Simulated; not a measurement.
All numbers below come from an electronic-structure code, DFT PBE, scalar-relativistic, plane waves, PAW, and for the lanthanide a 4f-in-core norm-conserving potential. All cells share a 690 eV cutoff and Γ-centred k meshes spaced at most about 0.3 Å⁻¹ (about 0.25 or finer for metals, 2π included). No spin polarisation.

Each guess is relaxed in cell and atoms at zero pressure, on a coarse mesh first where it starts far from rest and then on a converged one. The steps can't lower the symmetry of the start, but it can rise. Energies are static (0 K, no zero-point motion).

Two unrelaxed guesses for TmZnS3:

A.

```yaml
crystal:
  lattice:
    - [4.92825, 0.00000, 0.00000]
    - [0.00000, 4.92825, 0.00000]
    - [0.00000, 0.00000, 4.92825]
  atoms:
    - { symbol: Tm, position: [0.00000, 0.00000, 0.00000] }
    - { symbol: Zn, position: [0.50000, 0.50000, 0.50000] }
    - { symbol: S, position: [0.00000, 0.50000, 0.50000] }
    - { symbol: S, position: [0.50000, 0.50000, 0.00000] }
    - { symbol: S, position: [0.50000, 0.00000, 0.50000] }
```

B.

```yaml
crystal:
  lattice:
    - [4.91597, 0.00000, 0.00000]
    - [-2.45799, 4.25736, 0.00000]
    - [0.00000, 0.00000, 5.16653]
  atoms:
    - { symbol: Tm, position: [0.00000, 0.00000, 0.50000] }
    - { symbol: Zn, position: [0.00000, 0.00000, 0.00000] }
    - { symbol: S, position: [0.50000, 0.00000, 0.50000] }
    - { symbol: S, position: [0.00000, 0.50000, 0.50000] }
    - { symbol: S, position: [0.50000, 0.50000, 0.50000] }
```

Task: Which guess leads to the lower structure, and by how much?

Result: A ends lower, by 246 meV/atom. A: Pm-3m at 23.9 Å³/atom → Pm-3m (cubic perovskite type) at 20.0 Å³/atom; B: P6/mmm at 21.6 Å³/atom → P6/mmm at 30.4 Å³/atom. Counting S atoms around Tm and Zn (those within 1.25 times the shortest such distance or 1.15 times the sum of covalent radii, 1.27 where that leaves under three; the shortest distance is added where it exceeds 1.18 times the sum of covalent radii), the end of A has Tm 12, Zn 6 and the end of B has Tm 6, Zn 12 from 4.1 Å. End of A. Conventional cell: a = 4.638 Å. Tm is surrounded by 12 S at 3.28 Å; around Zn lie 6 S at 2.32 Å; S has 2 Zn at 2.32 Å, 4 Tm at 3.28 Å and 8 S at 3.28 Å. End of B. Conventional cell: a = 5.371 Å, c = 6.079 Å. Tm is surrounded by 6 S at 2.69 Å and 2 Zn at 3.04 Å; around Zn lie 2 Tm at 3.04 Å; S has 4 S at 2.69 Å and 2 Tm at 2.69 Å.

Ends held by symmetry can be saddle points. Neither end is the lowest form computed: that has space group P4/mmm (No. 123) and lies 198 meV/atom below the better end. In Pm-3m, P6/mmm an odd number of valence electrons (the lanthanide is held trivalent, its 4f shell in the core) allows no gap without spin; another valence of the lanthanide, a larger cell or a magnetic state could open one. Some structure types and database cells were kept out of the candidates from the start, so a known form may be missing.

The lanthanide is trivalent by construction, without f bands, f moments or other valences.
